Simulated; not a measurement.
Sc₃GaN₄, ordered on the rocksalt lattice (I4/mmm) with 8 atoms a cell, relaxed with r2SCAN. It is tetragonal, I4/mmm (No. 139); a = 4.459 Å, c = 8.824 Å in the conventional setting, 10.97 Å³ an atom. Sc has 6 N at 2.21–2.23 Å; N has 4 Sc at 2.21–2.23 Å and 2 Ga at 2.23 Å; Sc has 6 N at 2.23 Å; N has 1 Ga at 2.18 Å and 5 Sc at 2.23 Å; Ga has 6 N at 2.18–2.23 Å.

```cif
data_structure
_symmetry_space_group_name_H-M 'P 1'
_symmetry_Int_Tables_number 1
_cell_length_a 5.4228
_cell_length_b 5.4228
_cell_length_c 5.4228
_cell_angle_alpha 131.446
_cell_angle_beta 131.446
_cell_angle_gamma 71.105
_cell_volume 87.72
loop_
_atom_site_label
_atom_site_type_symbol
_atom_site_fract_x
_atom_site_fract_y
_atom_site_fract_z
_atom_site_occupancy
Sc1 Sc 0.75000 0.25000 0.50000 1
N1 N 0.50000 0.00000 0.50000 1
Sc2 Sc 0.00000 0.00000 0.00000 1
N2 N 0.74681 0.74681 0.00000 1
Sc3 Sc 0.25000 0.75000 0.50000 1
N3 N 0.00000 0.50000 0.50000 1
Ga1 Ga 0.50000 0.50000 0.00000 1
N4 N 0.25319 0.25319 0.00000 1
```

The questions ask for values computed with a plane-wave code on this geometry. The calculation is spin-unpolarised, and the structure need not be a phase that has been made.

**Question.** Is there a gap with r2SCAN, and of what kind?

**Answer.** The r2SCAN gap is direct at Γ: 0.96 eV.

**Question.** What does HSE06 give for the gap (6×6×6 mesh)?

**Answer.** The HSE06 gap is direct at Γ: 1.63 eV. The gap differs by +0.67 eV from r2SCAN's.

**Question.** How does the gap change from r2SCAN to PBE0 (6×6×6)?

**Answer.** With PBE0 the gap is 2.31 eV and direct, at Γ. The gap differs by +1.35 eV from r2SCAN's.

The runs are scalar-relativistic, without spin-orbit coupling.

Wall times with 8 atoms in the input: PBE band structure, 7 s on 2 threads; r2SCAN single point, 12 s on 2 threads; r2SCAN relaxation, 37 s on 2 threads; PBE relaxation, 38 s on 2 threads; HSE06 single point, 2.2 min on one NVIDIA H100 GPU, with 2 threads; PBE0 single point, 2.3 min on one NVIDIA H100 GPU, with 2 threads. They ran on 2 threads of AMD EPYC 7R13 (Zen 3), plus one NVIDIA H100 GPU for 2 of the runs. Each time covers all that its run computed. The hosts were shared with other jobs. The program was a development build.
